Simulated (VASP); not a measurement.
# NaCl in VASP: work function with LDA

Aim: the work function of NaCl with LDA.

All numbers are computed with VASP 6.6.1; they aren't measurements. Logs are shortened: lines on timing, memory, paths and dates and some standing lists are left out, and cuts for length are marked.

### 1 The structure

The cell holds a slab with vacuum, 12 atoms: a = 3.864 Å, b = 3.864 Å, c = 27.663 Å, α = 90.00°, β = 90.00°, γ = 90.00°.

The cell was built by a generator and needn't be a form met in nature.

### 2 Work function, LDA

INCAR

```
ALGO = Fast
DIPOL = 0.5 0.5 0.500
EDIFF = 1E-6
ENCUT = 520
GGA = CA
IDIPOL = 3
ISIF = 2
ISMEAR = 0
KPAR = 4
LASPH = T
LCHARG = T
LDIPOL = T
LREAL = F
LVACPOTAV = T
LVHAR = T
LWAVE = F
NELM = 100
PREC = Accurate
SIGMA = 0.03
```

KPOINTS

```
k-points
0
Gamma
  7 7 1
```

POSCAR

```
NaCl                                    
1.0
    3.8643951500      0.0000000000      0.0000000000
    0.0000000000      3.8643951500      0.0000000000
    0.0000000000      0.0000000000     27.6627000000
  Na              Cl            
     6     6
Direct
     0.0000000000000000    1.0000000000000000    0.2547921300874620
     0.5000000000000000    0.5000000000000000    0.3510821398401363
     0.0000000000000000    1.0000000000000000    0.4507774734065922
     0.5000000000000000    0.5000000000000000    0.5492225265934078
     0.0000000000000000    0.0000000000000000    0.6489178601598639
     0.5000000000000000    0.5000000000000000    0.7452078699125378
     0.5000000000000000    0.5000000000000000    0.2515937794350948
     0.0000000000000000    1.0000000000000000    0.3522065213132862
     0.5000000000000000    0.5000000000000000    0.4504224436579806
     0.0000000000000000    0.0000000000000000    0.5495775563420194
     0.5000000000000000    0.5000000000000000    0.6477934786867138
     0.0000000000000000    0.0000000000000000    0.7484062205649052
```

Potentials or basis: VASP PAW LDA potentials, release 64 (Na_pv, Cl).

The run is started by

```console
$ cat potpaw_LDA.64/Na_pv/POTCAR potpaw_LDA.64/Cl/POTCAR > POTCAR
$ mpirun -np 4 vasp_std > vasp.out
```

OUTCAR:

```text
EDIFF = 1E-6
   ENCUT = 520
   GGA = CA
   ISIF = 2
   ISMEAR = 0
   LASPH = T
   LREAL = F
   NELM = 100
   PREC = Accurate

 ion  position               nearest neighbor table
   1  0.000  0.000  0.255-   8 2.69
   2  0.500  0.500  0.351-
   3  0.000  0.000  0.451-   8 2.73
   4  0.500  0.500  0.549-  11 2.73
   5  0.000  0.000  0.649-
   6  0.500  0.500  0.745-  11 2.69
   7  0.500  0.500  0.252-
   8  0.000  0.000  0.352-   1 2.69   3 2.73
   9  0.500  0.500  0.450-
  10  0.000  0.000  0.550-
  11  0.500  0.500  0.648-   6 2.69   4 2.73
  12  0.000  0.000  0.748-

  LATTYP: Found a simple tetragonal cell.
 ALAT       =     3.8643951500
 C/A-ratio  =     7.1583518057

  Lattice vectors:

 A1 = (   3.8643951500,   0.0000000000,   0.0000000000)
 A2 = (   0.0000000000,   3.8643951500,   0.0000000000)
 A3 = (   0.0000000000,   0.0000000000,  27.6627000000)

Analysis of symmetry for initial positions (statically):
=====================================================================
 Subroutine PRICEL returns:
 Original cell was already a primitive cell.

 Routine SETGRP: Setting up the symmetry group for a
 simple tetragonal supercell.

 Subroutine GETGRP returns: Found 16 space group operations
 (whereof  8 operations were pure point group operations)
 out of a pool of 16 trial point group operations.

The static configuration has the point symmetry C_4v.
 The point group associated with its full space group is D_4h.

Analysis of symmetry for dynamics (positions and initial velocities):
=====================================================================
 Subroutine PRICEL returns:
 Original cell was already a primitive cell.

 Routine SETGRP: Setting up the symmetry group for a
 simple tetragonal supercell.

 Subroutine GETGRP returns: Found 16 space group operations
 (whereof  8 operations were pure point group operations)
 out of a pool of 16 trial point group operations.

The dynamic configuration has the point symmetry C_4v.
 The point group associated with its full space group is D_4h.

 Subroutine INISYM returns: Found 16 space group operations
 (whereof  8 operations are pure point group operations),
 and found     1 'primitive' translations

----------------------------------------------------------------------------------------

                                     Primitive cell

  volume of cell :     413.1023

  direct lattice vectors                    reciprocal lattice vectors
     3.864395150  0.000000000  0.000000000     0.258772709  0.000000000  0.000000000
     0.000000000  3.864395150  0.000000000     0.000000000  0.258772709  0.000000000
     0.000000000  0.000000000 27.662700000     0.000000000  0.000000000  0.036149761

  length of vectors
     3.864395150  3.864395150 27.662700000     0.258772709  0.258772709  0.036149761

  position of ions in fractional coordinates (direct lattice)
     0.000000000  0.000000000  0.254792130
     0.500000000  0.500000000  0.351082140
     0.000000000  0.000000000  0.450777473
     0.500000000  0.500000000  0.549222527
     0.000000000  0.000000000  0.648917860
     0.500000000  0.500000000  0.745207870
     0.500000000  0.500000000  0.251593779
     0.000000000  0.000000000  0.352206521
     0.500000000  0.500000000  0.450422444
     0.000000000  0.000000000  0.549577556
     0.500000000  0.500000000  0.647793479
     0.000000000  0.000000000  0.748406221

  ion indices of the primitive-cell ions
   primitive index   ion index
                 1           1
                 2           2
                 3           3
                 4           4
                 5           5
                 6           6
                 7           7
                 8           8
                 9           9
                10          10
                11          11
                12          12

----------------------------------------------------------------------------------------

 KPOINTS: k-points

Automatic generation of k-mesh.
 Grid dimensions read from file:
 generate k-points for:    7    7    1

 Generating k-lattice:

  Cartesian coordinates                     Fractional coordinates (reciprocal lattice)
     0.036967530  0.000000000  0.000000000     0.142857143  0.000000000  0.000000000
     0.000000000  0.036967530  0.000000000     0.000000000  0.142857143  0.000000000
     0.000000000  0.000000000  0.036149761     0.000000000  0.000000000  1.000000000

  Length of vectors
     0.036967530  0.036967530  0.036149761

  Shift w.r.t. Gamma in fractional coordinates (k-lattice)
     0.000000000  0.000000000  0.000000000

 Subroutine IBZKPT returns following result:
 ===========================================

 Found     10 irreducible k-points:

 Following reciprocal coordinates:
            Coordinates               Weight
  0.000000  0.000000  0.000000      1.000000
  0.142857  0.000000  0.000000      4.000000
  0.285714  0.000000  0.000000      4.000000
  0.428571  0.000000  0.000000      4.000000
  0.142857  0.142857  0.000000      4.000000
  0.285714  0.142857  0.000000      8.000000
  0.428571  0.142857  0.000000      8.000000
  0.285714  0.285714  0.000000      4.000000
  0.428571  0.285714  0.000000      8.000000
  0.428571  0.428571  0.000000      4.000000
   k-points           NKPTS =     10   k-points in BZ     NKDIM =     10   number of bands    NBANDS=     50
   number of dos      NEDOS =    301   number of ions     NIONS =     12
   total plane-waves  NPLWV = 189000
   dimension x,y,z NGX =    30 NGY =   30 NGZ =  210
   dimension x,y,z NGXF=    60 NGYF=   60 NGZF=  420
   ions per type =               6   6
   NGX,Y,Z   is equivalent  to a cutoff of  12.91, 12.91, 12.62 a.u.
   NGXF,Y,Z  is equivalent  to a cutoff of  25.81, 25.81, 25.24 a.u.
 SYSTEM =  unknown system
   PREC   = accura    normal or accurate (medium, high low for compatibility)
   ISTART =      0    job   : 0-new  1-cont  2-samecut
   ICHARG =      2    charge: 1-file 2-atom 10-const
   ISPIN  =      1    spin polarized calculation?
   LNONCOLLINEAR =      F non collinear calculations
   LSORBIT =      F    spin-orbit coupling
   LASPH  =      T    aspherical Exc in radial PAW
   ENCUT  =  520.0 eV  38.22 Ry    6.18 a.u.   7.19  7.19 51.43*2*pi/ulx,y,z
   NELM   =    100;   NELMIN=  2; NELMDL= -5     # of ELM steps
   EDIFF  = 0.1E-05   stopping-criterion for ELM
   LREAL  =      F    real-space projection
   EDIFFG = 0.1E-04   stopping-criterion for IOM
   NSW    =      0    number of steps for IOM
   IBRION =     -1    ionic relax: 0-MD 1-quasi-New 2-CG
   NFREE  =      0    steps in history (QN), initial steepest desc. (CG)
   ISIF   =      2    stress and relaxation
   ISYM   =      2    0-nonsym 1-usesym 2-fastsym
   POTIM  = 0.5000    time-step for ionic-motion
   TEBEG  =    0.0;   TEEND  =   0.0 temperature during run
   PSTRESS=    0.0 pullay stress
   NELECT =      84.0000    total number of electrons
   NUPDOWN=      -1.0000    fix difference up-down
   EMIN   =  10.00;   EMAX   =-10.00  energy-range for DOS
   EFERMI =   0.00;   METHOD = LEGACY
   ISMEAR =     0;   SIGMA  =   0.03  broadening in eV -4-tet -1-fermi 0-gaus
   EFERMI_NEDOS =   21; number of points for ismear=-14 and -15
   IALGO  =     68    algorithm
   IMIX   =      4    mixing-type and parameters
     AMIX     =   0.40;   BMIX     =  1.00
     AMIX_MAG =   1.60;   BMIX_MAG =  1.00
  volume/ion in A,a.u.               =      34.43       232.31
  Fermi-wavevector in a.u.,A,eV,Ry     =   0.962680  1.819202 12.609243  0.926753
  Thomas-Fermi vector in A             =   2.092160
   LORBIT       =      0    0 simple, 1 ext, 2 COOP (PROOUT), +10 PAW based schemes
   GGA     = CA    functional components
   LHFCALC =     F    Hartree Fock is set to
   AEXX    =    0.0000 exact exchange contribution
   IVDW    =     0    specifies the selected vdW correction
   LEPSILON=     F    determine dielectric tensor
   LRPA    =     F    only Hartree local field effects (RPA)
 non-spin polarized calculation
 RMM-DIIS sequential band-by-band and
 Gauss-broadening in eV      SIGMA  =   0.03
  energy-cutoff  :      520.00
  volume of cell :      413.10
 maximum number of plane-waves:     11182
 NGX is ok and might be reduce to    30
   NGX = 15   NGY = 15   NGZ =103

 number of electron      84.0000050 magnetization

 dipolmoment           0.000000      0.000000      0.000000 electrons x Angstroem

 Free energy of the ion-electron system (eV)
  ---------------------------------------------------
  ext. energy  EPLUGINS =         0.00000000
  ---------------------------------------------------
  free energy    TOTEN  =       -43.88978513 eV

  energy without entropy =      -43.88978513  energy(sigma->0) =      -43.88978513

 E-fermi :  -2.7860     XC(G=0):  -5.7956

 val. band max:       -2.9983481998   @ k =   0.0000   0.0000   0.0000
 cond. band min:       2.0313043371   @ k =   0.0000   0.0000   0.0000
 fundamental gap:      5.0296525369
 Fermi energy:        -2.7859592005

 k-point     1 :       0.0000    0.0000    0.0000
  band No.  band energies     occupation
      1     -23.9088      2.00000
      2     -23.9088      2.00000
      3     -23.8649      2.00000
      4     -23.8649      2.00000
      5     -23.8649      2.00000
      6     -23.8649      2.00000
[... 42 lines left out ...]
     49       4.7675      0.00000
     50       5.0334      0.00000

 k-point     2 :       0.1429    0.0000    0.0000
  band No.  band energies     occupation
      1     -23.9085      2.00000
      2     -23.9085      2.00000
      3     -23.8698      2.00000
      4     -23.8698      2.00000
      5     -23.8643      2.00000
      6     -23.8643      2.00000
[... 416 lines left out ...]
 k-point    10 :       0.4286    0.4286    0.0000
  band No.  band energies     occupation
      1     -23.9056      2.00000
      2     -23.9056      2.00000
      3     -23.8805      2.00000
      4     -23.8805      2.00000
      5     -23.8798      2.00000
      6     -23.8798      2.00000
[... 42 lines left out ...]
     49       5.3771      0.00000
     50       5.4339      0.00000

------------------------ aborting loop because EDIFF is reached ----------------------------------------

  FORCE on cell =-STRESS in cart. coord.  units (eV):
  Direction    XX          YY          ZZ          XY          YZ          ZX
  --------------------------------------------------------------------------------------
  -------------------------------------------------------------------------------------
  Total       -0.9780164     -0.9780164     -0.1202740      0.0000000     -0.0000000      0.0000000
  in kB       -3.7931419     -3.7931419     -0.4664711      0.0000000     -0.0000000      0.0000000
  external PRESSURE =      -2.6842517 kB  Pullay stress =       0.0000000 kB

 VOLUME and BASIS-vectors are now :
 -----------------------------------------------------------------------------
  energy-cutoff  :      520.00
  volume of cell :      413.10
      direct lattice vectors                 reciprocal lattice vectors
     3.864395150  0.000000000  0.000000000     0.258772709  0.000000000  0.000000000
     0.000000000  3.864395150  0.000000000     0.000000000  0.258772709  0.000000000
     0.000000000  0.000000000 27.662700000     0.000000000  0.000000000  0.036149761

 POSITION                                       TOTAL-FORCE (eV/Angst)
 -----------------------------------------------------------------------------------
      0.00000      0.00000      7.04824        -0.000000      0.000000      0.002000
      1.93220      1.93220      9.71188        -0.000000     -0.000000     -0.001752
      0.00000      0.00000     12.46972        -0.000000     -0.000000      0.005701
      1.93220      1.93220     15.19298        -0.000000      0.000000     -0.005701
      0.00000      0.00000     17.95082        -0.000000      0.000000      0.001752
      1.93220      1.93220     20.61446        -0.000000     -0.000000     -0.002000
      1.93220      1.93220      6.95976         0.000000     -0.000000      0.002603
      0.00000      0.00000      9.74298        -0.000000      0.000000     -0.003339
      1.93220      1.93220     12.45990        -0.000000     -0.000000     -0.003997
      0.00000      0.00000     15.20280        -0.000000      0.000000      0.003997
      1.93220      1.93220     17.91972        -0.000000     -0.000000      0.003339
      0.00000      0.00000     20.70294        -0.000000      0.000000     -0.002603
 -----------------------------------------------------------------------------------
    total drift:                                0.000000      0.000000      0.000000

  FREE ENERGIE OF THE ION-ELECTRON SYSTEM (eV)
  ---------------------------------------------------
  free  energy   TOTEN  =       -43.8897851289 eV

  energy  without entropy=      -43.8897851289  energy(sigma->0) =      -43.88978513

 vacuum level on the upper side and lower side of the slab         3.847         3.847
```

Run time: 2.3 min. Hardware: 4 MPI ranks of Intel Xeon Platinum 8259CL at 2.50GHz (Skylake/Cascade Lake), shared host; peak memory 0.41 GiB.

What came out:

```yaml
Free_energy: -43.8898 eV
Largest_force: 0.006 eV/Å
Band_gap_on_the_k_mesh: 5.03 eV, direct
Ionisation_potential_of_the_upper_face: 6.85 eV
```

Forces on the atoms (eV/Å):
```
Na   0.000  0.000  0.002
Na   0.000  0.000 -0.002
Na   0.000  0.000  0.006
Na   0.000  0.000 -0.006
Na   0.000  0.000  0.002
Na   0.000  0.000 -0.002
Cl   0.000  0.000  0.003
Cl   0.000  0.000 -0.003
Cl   0.000  0.000 -0.004
Cl   0.000  0.000  0.004
Cl   0.000  0.000  0.003
Cl   0.000  0.000 -0.003
```
